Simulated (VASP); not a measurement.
Write the native input for VASP 6.6.1 that does the following.

| Item | Value |
| --- | --- |
| Task | single point |
| Functional | LDA |
| Potentials or basis | VASP PAW LDA potentials, release 64 (Ce, O) |
| Cutoff | 520 eV |
| k mesh | 9 × 9 × 9 |
| Occupations | gaussian, width 0.05 eV |
| Spin | collinear spin, random start |
| Starting moments | [0.86, 0.0] μB |
| Further INCAR settings | ALGO = Normal; EDIFF = 1e-06 |

The structure of CeO lies in POSCAR:

```
CeO
1.0
    1.2318552300      0.7112119500      3.9303922000
   -1.2318552300      0.7112119500      3.9303922000
    0.0000000000     -1.4224239000      3.9303922000
Ce O
1 1
Direct
    0.5000000000      0.5000000000      0.5000000000
    0.0000000000      0.0000000000      0.0000000000
```

The cell comes from a database or a generator and needn't be the stable form of this composition.

One way to write it, as run:

INCAR

```
ALGO = Normal
EDIFF = 1E-6
ENCUT = 520
GGA = CA
ISIF = 2
ISMEAR = 0
ISPIN = 2
LASPH = True
LCHARG = True
LELF = True
LMAXMIX = 6
LORBIT = 11
LREAL = False
LVHAR = True
LWAVE = False
MAGMOM = 0.86 0
NELM = 120
PREC = Accurate
SIGMA = 0.05
```

KPOINTS

```
k-points
0
Gamma
  9 9 9
```

Potentials or basis: VASP PAW LDA potentials, release 64 (Ce, O).

Command:

```sh
$ cat potpaw_LDA.64/Ce/POTCAR potpaw_LDA.64/O/POTCAR > POTCAR
$ mpirun -np 1 vasp_std > vasp.out
```

It gave:

```
Pressure                                              : 110.8 GPa
Band gap on the k mesh                                : none (metal or under the smearing width)
Net moment                                            : 0.00 μB per cell
Valence electrons inside the program's atomic spheres : Ce 11.64; O 4.97
```

Caveat: the magnetic or orbital state may not be the lowest; the pressure on the cell as given is tens of GPa; spin-orbit coupling is left out, which moves the levels of the heavy elements; without U or exact exchange the f levels are misplaced, which can close gaps and shift moments and volumes.

Wall time 2.4 min on 1 thread of Intel(R) Xeon(R) Platinum 8488C (Sapphire Rapids) (shared host), peak memory 0.21 GiB.
